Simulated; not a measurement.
# HfN/SiC/Mo: conductance against the thickness of the layer

Aim: the conductance of HfN/SiC/Mo junctions as the barrier thickens. The lower electrode is HfN rock salt(001), the upper one Mo bcc(001); the barrier is SiC zinc blende(001) (C and C faces). In the first transport cell, after relaxation, the nearest pair of electrode and barrier is Hf–C at 2.28 Å, at a slant, at the lower face and Mo–C at 2.13 Å, at a slant, at the upper one. All share a net of side 3.097 Å, which strains the lower electrode by -3.3 %, the upper one by -1.7 % and the barrier by +0.0 %, against typed lattice constants near PBE's. The first steps treat the bulk electrodes alone.

Calculated with an electronic-structure code; PBE DFT, plane waves, PAW files, in the first sound run; inputs show where later runs differ.

## (1) Starting point

The structure is tetragonal, space group I4/mmm (No. 139). Conventional cell: a = 3.097 Å, b = 3.097 Å, c = 4.635 Å, α = 90.00°, β = 90.00°, γ = 90.00°. Nearest to N lie 6 Hf at 2.19 to 2.32 Å. Hf has 6 N at 2.19 to 2.32 Å nearest. Farther neighbours and most contacts between anions are not listed.

## (2) The strained electrode, 4 atoms, electrode HfN rock salt(001)

The electrode is held to the junction's net and relaxed along the normal; its spacing is used for the ideal lead layers.

input.yaml

```yaml
crystal:
  lattice:
    - [3.097, 0.0, 0.0]
    - [0.0, 3.097, 0.0]
    - [0.0, 0.0, 4.6351264181]
  atoms:
    - { symbol: "N", position: [0.0, 0.0, 0.0] }
    - { symbol: Hf, position: [0.5, 0.5, 0.0] }
    - { symbol: "N", position: [0.5, 0.5, 0.5] }
    - { symbol: Hf, position: [0.0, 0.0, 0.5] }
kpoints:
  mp_grid: { grid: [12, 12, 7] }
scf:
  occupations: { method: fermi_dirac, width: 0.1 }
  max_iter: 150
hamiltonian:
  xc: pbe
relax:
  f_tol: 0.01
  max_steps: 40
  cell: { fix: [a, b, angles] }
```

On the command line:

```
dft run input.yaml --threads 4 --pin off --max-ram 12288MiB --backend cpu --events-out ev --progress --plain --runs-dir out
```

Numbers of over 12 decimals in the logs are rounded to 6 here.

Output:

```text
Engine: dft, x86_64-unknown-linux-gnu
Pseudopotentials: kind: paw
Pseudopotential: N, paw, valence charge 5, recommended cutoff 420 eV (normal), N.paw
Pseudopotential: Hf, paw, valence charge 26, recommended cutoff 420 eV (normal), Hf.paw
Functional definition: PBE
  parameter kappa = 0.804
  parameter beta = 0.066725
  exchange = pbe_x(kappa = kappa, mu = beta*pi^2/3)
  correlation = pbe_c(beta = beta)
Crystal: 4 atoms, lattice volume = 44.457 Å³
Basis set: ecut = 420 eV, 855 PW (Γ), exchange–correlation on 48×48×64 points (8 copies of the dense FFT grid, shifted against one another)
Bands: 38, of which v1, the nominal top of the filled ones, is band 31 counted from 1 (30 counted from 0)
Symmetry: 32 space group operations
Space group: I4/mmm (ITA 139), of the structure as read, at distance tolerance 3.5e-5 Å
k-points: 112 of 1008
Non-local potential: N, projectors of the file, l = 0: 2, l = 1: 2, l = 2: 1
Non-local potential: Hf, projectors of the file, l = 0: 3, l = 1: 2, l = 2: 2, l = 3: 3
PAW form: soft (Blöchl's): semilocal exchange-correlation on the pseudo side does not see the compensation charge
PAW one-centre angular grid: N, 110 points (default); XC on 64 Gauss nodes
PAW one-centre angular grid: Hf, 590 points (default); XC on 64 Gauss nodes
Initial density: superposition of atomic densities (neutral atoms: chi_scale 0, normalization atom), corrected by the library's trained network
Initial wavefunctions: pseudopotential atomic-orbital guess
Functional: x = pbe(κ = 0.804, μ = 0.219515), c = pbe(β = 0.066725)
SCF iter   1: F=—  HF=-32217.099762 eV  |F-HF|=—  |Δ(HF+E_count)|=         —  Δρ=4.62e-3  dr2=1.06e-2  ethr=1.77e-3  ⟨swp⟩=4.8  Hψ=13503  notcnv=0  defer=6
preconditioner: auto → Kerker (q_TF=auto, 2.884 Å⁻¹)  [metal: Δε(μ)=0.071 eV  Ē_g=18.425 eV  σ=0.100 eV  W_gap=0.17  n_scr=20 (ndim 8)  ℏωp=42.4 eV  f_vac=0.000  D(μ)=1.09/eV (n_scr^D=6)]
SCF iter   2: F=—  HF=-32217.097431 eV  |F-HF|=—  |Δ(HF+E_count)|=   2.33e-3  Δρ=1.50e-3  dr2=7.50e-4  ethr=1.71e-5  ⟨swp⟩=2.0  Hψ=7239  notcnv=0  defer=22
SCF iter   3: F=—  HF=-32217.097145 eV  |F-HF|=—  |Δ(HF+E_count)|=   2.86e-4  Δρ=7.45e-4  dr2=1.58e-4  ethr=1.21e-6  ⟨swp⟩=2.9  Hψ=7433  notcnv=0  defer=22
SCF iter   4: F=—  HF=-32217.097114 eV  |F-HF|=—  |Δ(HF+E_count)|=   3.10e-5  Δρ=3.00e-4  dr2=2.18e-5  ethr=2.54e-7  ⟨swp⟩=2.0  Hψ=7670  notcnv=0  defer=22
SCF iter   5: F=—  HF=-32217.096940 eV  |F-HF|=—  |Δ(HF+E_count)|=   1.74e-4  Δρ=7.67e-5  dr2=1.49e-6  ethr=3.52e-8  ⟨swp⟩=2.0  Hψ=7634  notcnv=0  defer=22
SCF iter   6: F=—  HF=-32217.096940 eV  |F-HF|=—  |Δ(HF+E_count)|=   3.89e-7  Δρ=1.73e-5  dr2=9.63e-8  ethr=1.61e-10  ⟨swp⟩=3.6  Hψ=19697  notcnv=0
SCF iter   7: F=-32217.096940 eV  HF=-32217.096940 eV  |F-HF|=3.11e-9  |Δ(HF+E_count)|=   2.95e-8  Δρ=4.26e-6  dr2=6.03e-9  ethr=1.55e-10  ⟨swp⟩=4.7  Hψ=15867  notcnv=0
SCF 1 converged in 7 iterations: F = -32217.096940 eV  dr2 = 6.03e-9
  greatest PAW one-centre occupation: 0.998 electrons in one spin orbital (limit 2), on the Hf atom at site 3 (counted from 0), in its partial waves of l = 0
relax step   1: F+E_penalty+E_count = -32217.09693977 eV  Δ(F+E_penalty+E_count) = +0.000e0 eV  max|allowed force component| = 2.897e-29 eV/Å  Δτ_max = 0.0000 Å  P = +18.949 GPa  Ω = 44.457 Å³  fix = [a, b, alpha, beta, gamma]  reactions: a +29.780, b +29.780 GPa  (7 SCF iters, dr2 threshold 1.00e-7 eV, accepted)
Crystal: 4 atoms, lattice volume = 44.192 Å³
Initial density: handed on by an earlier stage of this run
Initial wavefunctions: those handed on with the density
iter 1 solved again at ethr=8.39e-7 eV; its pass at ethr=3.10e-3 eV (dr2=5.20e-4 eV) is discarded
SCF iter   1: F=—  HF=-32217.100028 eV  |F-HF|=—  |Δ(HF+E_count)|=         —  Δρ=1.38e-3  dr2=5.94e-4  ethr=8.39e-7  ⟨swp⟩=2.2  Hψ=19406  notcnv=0
preconditioner: auto → Kerker (q_TF=auto, 2.887 Å⁻¹)  [metal: Δε(μ)=0.031 eV  Ē_g=18.460 eV  σ=0.100 eV  W_gap=0.08  n_scr=20 (ndim 8)  ℏωp=42.5 eV  f_vac=0.000  D(μ)=1.06/eV (n_scr^D=6)]
SCF iter   2: F=—  HF=-32217.099876 eV  |F-HF|=—  |Δ(HF+E_count)|=   1.51e-4  Δρ=7.42e-4  dr2=1.81e-4  ethr=8.39e-7  ⟨swp⟩=2.0  Hψ=6093  notcnv=0
SCF iter   3: F=—  HF=-32217.099679 eV  |F-HF|=—  |Δ(HF+E_count)|=   1.98e-4  Δρ=2.22e-4  dr2=2.22e-5  ethr=2.91e-7  ⟨swp⟩=2.2  Hψ=6631  notcnv=0
SCF iter   4: F=—  HF=-32217.099668 eV  |F-HF|=—  |Δ(HF+E_count)|=   1.05e-5  Δρ=1.02e-4  dr2=3.13e-6  ethr=3.59e-8  ⟨swp⟩=2.0  Hψ=7750  notcnv=0
SCF iter   5: F=—  HF=-32217.099666 eV  |F-HF|=—  |Δ(HF+E_count)|=   2.37e-6  Δρ=5.31e-5  dr2=4.85e-7  ethr=5.05e-9  ⟨swp⟩=2.0  Hψ=7624  notcnv=0
SCF iter   6: F=-32217.099666 eV  HF=-32217.099666 eV  |F-HF|=1.14e-8  |Δ(HF+E_count)|=   6.96e-8  Δρ=7.35e-6  dr2=1.42e-8  ethr=6.45e-10  ⟨swp⟩=4.3  Hψ=15090  notcnv=0
SCF 2 converged in 6 iterations: F = -32217.099666 eV  dr2 = 1.42e-8
relax step   2: F+E_penalty+E_count = -32217.09966608 eV  Δ(F+E_penalty+E_count) = -2.726e-3 eV  max|allowed force component| = 9.171e-30 eV/Å  Δτ_max = 0.0000 Å  P = +20.568 GPa  Ω = 44.192 Å³  energy of the carried Pulay correction = +7.902e-4 eV  fix = [a, b, alpha, beta, gamma]  reactions: a +30.646, b +30.646 GPa  (6 SCF iters, dr2 threshold 4.00e-7 eV, accepted)
Crystal: 4 atoms, lattice volume = 44.227 Å³
iter 1 solved again at ethr=1.46e-8 eV; its pass at ethr=3.10e-3 eV (dr2=9.06e-6 eV) is discarded
SCF iter   1: F=—  HF=-32217.099742 eV  |F-HF|=—  |Δ(HF+E_count)|=         —  Δρ=1.83e-4  dr2=1.02e-5  ethr=1.46e-8  ⟨swp⟩=2.2  Hψ=18758  notcnv=0
preconditioner: auto → Kerker (q_TF=auto, 2.886 Å⁻¹)  [metal: Δε(μ)=0.037 eV  Ē_g=18.461 eV  σ=0.100 eV  W_gap=0.09  n_scr=20 (ndim 8)  ℏωp=42.5 eV  f_vac=0.000  D(μ)=1.06/eV (n_scr^D=6)]
SCF iter   2: F=—  HF=-32217.099606 eV  |F-HF|=—  |Δ(HF+E_count)|=   1.36e-4  Δρ=9.88e-5  dr2=3.12e-6  ethr=1.46e-8  ⟨swp⟩=2.0  Hψ=6940  notcnv=0
SCF iter   3: F=—  HF=-32217.099605 eV  |F-HF|=—  |Δ(HF+E_count)|=   1.07e-6  Δρ=2.74e-5  dr2=3.33e-7  ethr=6.45e-10  ⟨swp⟩=3.6  Hψ=18510  notcnv=0
SCF iter   4: F=-32217.099605 eV  HF=-32217.099605 eV  |F-HF|=7.81e-8  |Δ(HF+E_count)|=   2.16e-7  Δρ=1.34e-5  dr2=5.65e-8  ethr=5.38e-10  ⟨swp⟩=4.6  Hψ=15943  notcnv=0
SCF 3 converged in 4 iterations: F = -32217.099605 eV  dr2 = 5.65e-8
relax step   3: F+E_penalty+E_count = -32217.09960507 eV  Δ(F+E_penalty+E_count) = +6.101e-5 eV  max|allowed force component| = 1.003e-29 eV/Å  Δτ_max = 0.0000 Å  P = +20.349 GPa  Ω = 44.227 Å³  energy of the carried Pulay correction = +6.856e-4 eV  fix = [a, b, alpha, beta, gamma]  reactions: a +30.530, b +30.530 GPa  (4 SCF iters, dr2 threshold 4.00e-7 eV, accepted)
Initial wavefunctions: pseudopotential atomic-orbital guess (no wavefunctions were taken with the density)
iter 1 solved again at ethr=6.42e-9 eV; its pass at ethr=3.10e-3 eV (dr2=3.98e-6 eV) is discarded
SCF iter   1: F=—  HF=-32217.099051 eV  |F-HF|=—  |Δ(HF+E_count)|=         —  Δρ=3.39e-5  dr2=1.22e-7  ethr=6.42e-9  ⟨swp⟩=3.9  Hψ=27140  notcnv=0
preconditioner: auto → Kerker (q_TF=auto, 2.886 Å⁻¹)  [metal: Δε(μ)=0.038 eV  Ē_g=18.460 eV  σ=0.100 eV  W_gap=0.09  n_scr=20 (ndim 8)  ℏωp=42.5 eV  f_vac=0.000  D(μ)=1.06/eV (n_scr^D=6)]
SCF iter   2: F=—  HF=-32217.098919 eV  |F-HF|=—  |Δ(HF+E_count)|=   1.32e-4  Δρ=1.92e-5  dr2=3.90e-8  ethr=1.98e-10  ⟨swp⟩=2.2  Hψ=7863  notcnv=0
SCF iter   3: F=—  HF=-32217.098919 eV  |F-HF|=—  |Δ(HF+E_count)|=   4.72e-8  Δρ=4.04e-6  dr2=5.48e-9  ethr=6.28e-11  ⟨swp⟩=2.0  Hψ=6878  notcnv=0
SCF iter   4: F=—  HF=-32217.098919 eV  |F-HF|=—  |Δ(HF+E_count)|=  1.35e-10  Δρ=1.82e-6  dr2=8.83e-10  ethr=8.84e-12  ⟨swp⟩=2.0  Hψ=6206  notcnv=0
SCF iter   5: F=—  HF=-32217.098919 eV  |F-HF|=—  |Δ(HF+E_count)|=  3.64e-10  Δρ=8.96e-7  dr2=1.94e-10  ethr=1.42e-12  ⟨swp⟩=2.2  Hψ=5840  notcnv=0
SCF iter   6: F=-32217.098919 eV  HF=-32217.098919 eV  |F-HF|=1.09e-11  |Δ(HF+E_count)|=  5.09e-11  Δρ=1.49e-7  dr2=6.71e-12  ethr=1.00e-12  ⟨swp⟩=3.8  Hψ=16773  notcnv=0
SCF 4 converged in 6 iterations: F = -32217.098919 eV  dr2 = 6.71e-12
relax step   4: F+E_penalty+E_count = -32217.09891920 eV  Δ(F+E_penalty+E_count) = +6.859e-4 eV  max|allowed force component| = 1.703e-29 eV/Å  Δτ_max = 0.0000 Å  P = +20.331 GPa  Ω = 44.227 Å³  fix = [a, b, alpha, beta, gamma]  reactions: a +30.517, b +30.517 GPa  stress off target by 4.08e-2 GPa on what of the cell is left free  SCF on the basis re-selected at this cell (its energy is not comparable with the rows above)  (6 SCF iters)
basis re-selected at this cell: Δ(F+E_penalty+E_count) = +6.859e-4 eV, ΔP = -0.018 GPa vs the last step (what re-selecting the basis moved, of the pressure what is left beyond the Pulay correction that the steps carried, after the strain that the cell walked since its last selection, with what the two solves' SCF thresholds leave and, on support functions, any second-order correction that the steps lacked; it is no m [...]
SCF converged after 6 iterations
Free energy (F): -32217.098919 eV
Harris-Foulkes:  -32217.098919 eV  (|F-HF|=1.09e-11)
Internal energy: -32217.063057 eV  (E = F + TS)
E sigma→0 (E₀):  -32217.080988 eV
Entropy (-TS):   -0.035862 eV (-8.966 meV/atom)
Fermi energy:    24.953271 eV
--- Per-component energies (eV) ---
  E_band       = 432.660093
  E_kinetic    = 1122.361379
  E_local      = -9210.982627  (includes V_loc(G=0)·N_el)
  E_nonlocal   = -2395.554084
  E_hartree    = 4402.705453
  E_xc         = -726.002403
  E_vxc        = -693.296275  (∫ρ·V_xc dr)
  E_paw        = -14111.587989  (= ΣΔE_a)
  E_vpaw       = 2804.720540  (= ΣTr[D̂ρ^β])
  E_aug_tail   = 0.000192  (compensation charges beyond the density's cutoff)
  E_ewald      = -11298.002977
  E_smearing   = -0.035862  (= −TS)
  E_closure    = 0.000000  (closes the sum)
  Σ components = -32217.098919   (vs F -32217.098919, Δ=0.00e0)
--- Forces (eV/Å), atoms counted from 1 ---
  atom   1  N     -0.00000000     0.00000000     0.00000000
  atom   2  Hf     0.00000000     0.00000000     0.00000000
  atom   3  N      0.00000000     0.00000000     0.00000000
  atom   4  Hf     0.00000000     0.00000000    -0.00000000
  max |Σ_I F_I| component: 5.81e-29 eV/Å
--- Stress (GPa, compression-positive) ---
       30.516778       0.000000       0.000000
        0.000000      30.516778       0.000000
        0.000000       0.000000      -0.040752
  P = ⅓ Tr σ = 20.3309 GPa (203.309 kbar)
--- Relaxed structure (3 steps of the walk, 3 accepted, 1 SCFs on fresh bases) ---
  F+E_penalty+E_count = -32217.09891920 eV   max|allowed force component| = 1.703e-29 eV/Å   (the final SCF, on the basis selected at the relaxed cell)
  cell:  # Å, volume = 44.2273 Å³
    - [3.097, 0, 0.0]
    - [0, 3.097, 0.0]
    - [0.0, 0.0, 4.611134]
  atoms:
    - { symbol: N, position: [0, 0, 0.0] }
    - { symbol: Hf, position: [0.5, 0.5, 0.0] }
    - { symbol: N, position: [0.5, 0.5, 0.5] }
    - { symbol: Hf, position: [0, 0, 0.5] }
```

Run time: 6.7 s. Hardware: 4 threads of Intel Xeon Platinum 8375C at 2.90GHz (Ice Lake), shared host; peak memory 0.55 GiB.

Step by step:

| step | energy less that of the first step (eV) | largest force component (eV/Å) | pressure (GPa) | volume (Å³) |
| --- | --- | --- | --- | --- |
| 1 | 0.0000 | 0.0000 | 18.95 | 44.46 |
| 2 | -0.0027 | 0.0000 | 20.57 | 44.19 |
| 3 | -0.0027 | 0.0000 | 20.35 | 44.23 |
| 4* | -0.0020 | 0.0000 | 20.33 | 44.23 |

Relaxation steps marked * repeat the geometry before them on a plane-wave basis chosen anew for their cell, so energy and pressure can jump there.

The run keeps the 32 symmetry operations that it works with, so distortions that break them were not tested.

```
conventional cell, symmetrised  before  after  change
                         a (Å)   3.097  3.097  +0.0 %
                         b (Å)   3.097  3.097  +0.0 %
                         c (Å)   4.635  4.611  -0.5 %
              volume (Å³/atom)   11.11  11.06  -0.5 %
```

Final coordinates:

```cif
data_structure
_symmetry_space_group_name_H-M 'P 1'
_symmetry_Int_Tables_number 1
_cell_length_a 3.0970
_cell_length_b 3.0970
_cell_length_c 4.6111
_cell_angle_alpha 90.000
_cell_angle_beta 90.000
_cell_angle_gamma 90.000
_cell_volume 44.23
loop_
_atom_site_label
_atom_site_type_symbol
_atom_site_fract_x
_atom_site_fract_y
_atom_site_fract_z
_atom_site_occupancy
N1 N 0.00000 0.00000 0.00000 1
Hf2 Hf 0.50000 0.50000 0.00000 1
N3 N 0.50000 0.50000 0.50000 1
Hf4 Hf 0.00000 0.00000 0.50000 1
```

This step gave:

```yaml
free_energy: -32217.0989 eV
fermi_energy: 24.95 eV
pressure: 20.33 GPa
```

The cell shrank by 0.5 % in volume.

(Part 1 of 8 ends here.)

[Logs are printed without paths, hosts, clocks, repeated set-up lines and the standing remarks that a program may print on its own settings, such as how far it seeks lower states.]

[Hosts, paths, dates, database ids (printed as entryN), source tags and the programs' standing remarks are cut or masked in the printed files.]
